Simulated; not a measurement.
Input of a run:

File input.yaml:

```yaml
crystal:
  lattice:
    - [0.0, 2.84863476, 2.84863476]
    - [2.84863476, 0.0, 2.84863476]
    - [2.84863476, 2.84863476, 0.0]
  atoms:
    - { symbol: Al, position: [0.5, 0.5, 0.5] }
    - { symbol: Cl, position: [0.0, 0.0, 0.0] }
hamiltonian:
  xc: pbesol
  pseudopotentials: { kind: paw }
kpoints:
  mp_grid: { grid: [8, 8, 8] }
scf:
  occupations: { method: fermi_dirac, width: 0.05 }
output:
  forces: true
  stress: true
  eigenvalues: true
  write_density: true
  write_potential: true
  elf: true
  volumetric_format: npy
relax:
  f_tol: 0.01
  max_steps: 40
  cell: { stress_tol: 0.05 }
```

Potentials or basis: built-in PAW.

Launch:

```sh
$ dft run input.yaml --threads 2 --pin off --max-ram 5632MiB --backend cpu --events-out ev --progress --plain --runs-dir out
```

Problem. Estimate the relaxed volume.

Solution. 25.98 Å³/atom.

Problem. Estimate the relaxed cell.

Solution. a = 4.189 Å, b = 4.189 Å, c = 4.189 Å, α = 60.00°, β = 60.00°, γ = 60.00°.

Final structure:
```cif
data_structure
_symmetry_space_group_name_H-M 'P 1'
_symmetry_Int_Tables_number 1
_cell_length_a 4.1885
_cell_length_b 4.1885
_cell_length_c 4.1885
_cell_angle_alpha 60.000
_cell_angle_beta 60.000
_cell_angle_gamma 60.000
_cell_volume 51.96
loop_
_atom_site_label
_atom_site_type_symbol
_atom_site_fract_x
_atom_site_fract_y
_atom_site_fract_z
_atom_site_occupancy
Al1 Al 0.50000 0.50000 0.50000 1
Cl1 Cl 0.00000 0.00000 0.00000 1
```

Caveat: the PAW data sets come from PBE, with cores solved anew for the run's functional, which leaves a small shift of forces and pressure.

Run time: the PBEsol cell relaxation behind this (2 atoms in its input) took 4 s of wall time on 2 threads of Arm Neoverse V1, with a peak memory of 0.3 GiB. The host was shared, so the time is rough. The program was a development build.
